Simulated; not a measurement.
# 6 guesses for HfS5 and where they end

Method: DFT PBE, scalar-relativistic, plane waves, PAW. All cells share a 420 eV cutoff and Γ-centred k meshes spaced at most about 0.3 Å⁻¹ (about 0.25 or finer for metals, 2π included). No spin polarisation in the final relaxations.

Each guess was relaxed in cell and atoms at zero pressure, within the symmetry of its start. These are static total energies at zero pressure. Coordination counts S atoms around Hf (those within 1.25 times the shortest such distance or 1.15 times the sum of covalent radii, 1.27 where that leaves under three; a plus sign parts nearer from farther groups).

| guess | made from | start group | V start (Å³/atom) | end group | V end (Å³/atom) | coordination at the end | gap on mesh (eV) | E over the lowest end (meV/atom) |
| --- | --- | --- | --- | --- | --- | --- | --- | --- |
| 1 | HoCu5 type | F-43m | 22.4 | F-43m | 16.4 | Hf 16 | 0 | 578 |
| 2 | random cell | Cmmm | 28.0 | ? | ? | ? | ? | ? |
| 3 | BaSn5 type | P6/mmm | 23.8 | P6/mmm | 18.0 | Hf 2+12 | 0 | 32 |
| 4 | random cell | P-6m2 | 26.8 | P6/mmm | 26.1 | Hf 6 | 0 | 643 |
| 5 | CaPd5 type | P6/mmm | 22.6 | P6/mmm | 21.8 | Hf 6 | 0 | 297 |
| 6 | BiF5 type | I4/m | 22.6 | I4/m | 20.2 | Hf 4+2 | 0 | 0 |

Guess 2 as it starts:

```cif
data_structure
_symmetry_space_group_name_H-M 'Cmmm'
_symmetry_Int_Tables_number 65
_cell_length_a 6.9367
_cell_length_b 8.9479
_cell_length_c 5.4083
_cell_angle_alpha 90.000
_cell_angle_beta 90.000
_cell_angle_gamma 90.000
_cell_volume 335.69
loop_
_atom_site_label
_atom_site_type_symbol
_atom_site_symmetry_multiplicity
_atom_site_Wyckoff_symbol
_atom_site_fract_x
_atom_site_fract_y
_atom_site_fract_z
_atom_site_occupancy
Hf1 Hf 2 c 0.50000 0.00000 0.50000 1
S1 S 4 l 0.50000 0.00000 0.84065 1
S2 S 4 g 0.25338 0.00000 0.00000 1
S3 S 2 a 0.00000 0.00000 0.00000 1
```

**Question.** Predict the end of this guess and its energy over the lowest end.

**Answer.** It ends in space group Cmmm (No. 65), with a = 6.309 Å, b = 8.144 Å, c = 8.135 Å, 34.8 Å³/atom and no gap. It lies 0.85 eV/atom over the lowest end, above guess 4 and so the highest of the set. Counting S atoms around Hf, this end has Hf 2 and the lowest (guess 6) has Hf 4+2. This end holds S–S units of three or more atoms (shortest 1.98 Å); the lowest (guess 6) holds S–S pairs (shortest 2.16 Å).

```
CELL_PARAMETERS angstrom
3.15446 -4.07209 0.00000
3.15446 4.07209 0.00000
0.00000 0.00000 8.13514
ATOMIC_POSITIONS crystal
Hf 0.50000 0.50000 0.50000
S 0.50000 0.50000 0.78615
S 0.50000 0.50000 0.21385
S 0.75747 0.24253 0.00000
S 0.24253 0.75747 0.00000
S 0.00000 0.00000 0.00000
```

The zero of energy is the elements' standard structures at the same level; no fitted shifts are applied.

**Question.** Is the lowest end bound against the elements?

**Answer.** Yes: its formation energy is −0.10 eV/atom. Whether it is stable depends on the other phases of the system, which aren't compared here.

No dispersion correction is applied, so the spacing and binding between layers, chains or molecules are poorly described (P6/mmm at 21.8 Å³/atom, P6/mmm at 26.1 Å³/atom, Cmmm), and this can change margins and order among such cells. These runs have no spin–orbit coupling, which can matter for Hf. A magnetic state wasn't ruled out in cells without spin, among them P6/mmm at 21.8 Å³/atom, P6/mmm at 26.1 Å³/atom. The reference form of S is held partly by dispersion forces, which this level lacks. Cells relaxed within their symmetry can be saddle points. A lower structure may well exist outside this small set. Some candidate types were left out of the draw beforehand, so a known form may be missing.

The two lowest ends, guesses 6 and 3, lie only 32 meV/atom apart despite very different Hf environments, so coordination number alone doesn't set the order. Guess 2 sits at the unfavourable extreme: Hf keeps just two close S neighbours, far too few for a large, electropositive d⁰ cation, and its S₃ unit is held straight by symmetry, whereas sulfur's lone pairs favour a bent chain. Both probably contribute to its high energy.

The missing gap in guess 6 has a plausible origin in electron counting. Five S atoms arranged only as S₂²⁻ pairs and single S²⁻ ions need more electrons than Hf(IV) can supply, which suggests holes in the S 3p band. A balanced HfS₅ would need longer polysulfide chains, for instance one S₂²⁻ and one bent S₃²⁻ per Hf. The formation energy of −0.10 eV/atom is very weak for a hafnium sulfide. Since HfS₂ and HfS₃ are strongly bound, charge-balanced semiconductors, guess 6 would be expected to decompose into one of them and sulfur.

Time and hardware: 6 of the runs behind this (PBE cell relaxation; inputs of 6 atoms) took 1.8 to 8.2 min of wall time each (median 3 min), on one thread of Intel Xeon at 2.5 GHz (Skylake/Cascade Lake). Launch command: `dft run input.yaml --threads 1 --pin off --max-ram 2560MiB --backend cpu --events-out ev --progress --plain --runs-dir out`. The hosts were shared, and the program was a development build.
